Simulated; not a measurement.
Method: DFT PBE, scalar-relativistic, plane waves, PAW. All cells share a 420 eV cutoff and Γ-centred k meshes spaced at most about 0.3 Å⁻¹ (2π included). No spin polarisation.

These are static total energies at zero pressure.

Question: Which of these relaxed structures of Lu3AlN4 is the lowest in energy?
A.

```
Lu Al N
1.0
    -2.34228    2.34228    4.56410
     2.34228   -2.34228    4.56410
     2.34228    2.34228   -4.56410
Lu Al N
3 1 4
Direct
  0.50000 0.50000 0.00000
  0.25000 0.75000 0.50000
  0.75000 0.25000 0.50000
  0.00000 0.00000 0.00000
  0.00000 0.50000 0.50000
  0.76682 0.76682 0.00000
  0.50000 0.00000 0.50000
  0.23318 0.23318 0.00000
```

B.

```
Lu Al N
1.0
     3.31014    0.00000    0.00000
     0.00000    3.31014    0.00000
     0.00000    0.00000    9.16732
Lu Al N
3 1 4
Direct
  0.50000 0.50000 0.23684
  0.50000 0.50000 0.76316
  0.00000 0.00000 0.50000
  0.00000 0.00000 0.00000
  0.00000 0.00000 0.76965
  0.00000 0.00000 0.23035
  0.50000 0.50000 0.00000
  0.50000 0.50000 0.50000
```

C.

```
Lu Al N
1.0
     3.24514    0.00000    0.00000
     0.00000    6.47599    0.00000
     0.00000    0.00000    4.78262
Lu Al N
3 1 4
Direct
  0.00000 0.50000 0.74257
  0.50000 0.24257 0.24131
  0.50000 0.75743 0.24131
  0.00000 0.00000 0.70750
  0.00000 0.00000 0.29936
  0.00000 0.50000 0.25500
  0.50000 0.22874 0.75648
  0.50000 0.77126 0.75648
```

Answer: C. The next of these, B, lies 17 meV/atom higher. Forms: C Pmm2; B P4/mmm; A I4/mmm. Counting N atoms around Al and Lu (those within 1.25 times the shortest such distance or 1.15 times the sum of covalent radii; a plus sign parts nearer from farther groups): C has Lu 6, Al 1+4; B has Lu 6, Al 2+4; A has Lu 6, Al 2+4. All come from invented guesses. The lowest form computed isn't among them: it has Lu and Al ordered on rock salt sites, space group R-3m (No. 166), 12.3 Å³/atom and lies 36 meV/atom below the best shown.

Cells relaxed within their symmetry can be saddle points. Some types were kept out of the candidates beforehand, so the set may lack a known form.
